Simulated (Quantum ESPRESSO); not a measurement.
Runs of Quantum ESPRESSO 7.5 on SnGeCl4. Symmetry: P6/mmm, No. 191, hexagonal system. The conventional cell has a = 4.213 Å, b = 4.213 Å, c = 8.730 Å, α = 90.00°, β = 90.00°, γ = 120.00°. Sn (site symmetry 6/mmm) has 12 Cl at 3.35 Å as nearest neighbours. Ge (site symmetry 6/mmm) is surrounded by 12 Cl at 3.19 Å. Cl (site symmetry 3m) has 3 Cl at 2.43 Å as nearest neighbours. The cell was built by a generator and needn't be a form met in nature.

```tsv
task	level	potentials or basis	cell	k mesh	cutoff (eV)	smearing	ASE optimiser	other keys	mesh quality	gap on the mesh (eV)	pressure (GPa)	largest force (eV/Å)
real-space fields	PW86PBE+D3	PseudoDojo 0.4.1 SR PBE standard	as given	7 × 7 × 3	1061	fermi-dirac 0.05 eV	-	-	not flagged	none	(b)	0.28
single point	PBE	SSSP 1.3 efficiency PBE	as given	7 × 7 × 3	816	fermi-dirac 0.05 eV	-	-	not flagged	none	11.0	0.26
relaxation of cell and atoms	WC	GBRV 1.5 LDA	relaxed	3 × 3 × 1	612	methfessel-paxton 0.05 eV	LBFGS	-	coarse	none	-	-
real-space fields	PBEsol	PseudoDojo 0.4.1 SR PBEsol standard	as given	9 × 9 × 4	1061	fermi-dirac 0.2 eV	-	k = 9 × 9 × 4	not flagged	none	(a)	0.22
```

Alike in all rows: no spin polarisation.

Problem. Fill in the values left out.

Solution. (a) 7.8; (b) 14.8.

Caveats: some runs use coarse meshes; the potentials were made for another functional, which shifts forces and pressure (some runs); pairwise dispersion overbinds metals, which lowers pressure and volume (some runs); the cutoff lies well under what these potentials need, so the values aren't converged (some runs).

A k mesh can miss the band edges, and the runs leave out spin-orbit coupling on Ge, Sn.

A gap of «none» marks a metal or a gap under the smearing width.

Run times: 4 timed runs behind this (inputs of 6 atoms) took 2 to 16 min of wall time each, on one thread of Intel Xeon Platinum 8488C (Sapphire Rapids). For example: PBE single point, 2.5 min; WC cell relaxation, 16 min. The times give a sense of scale, and aren't a controlled comparison. The hosts were shared, so the times are rough.
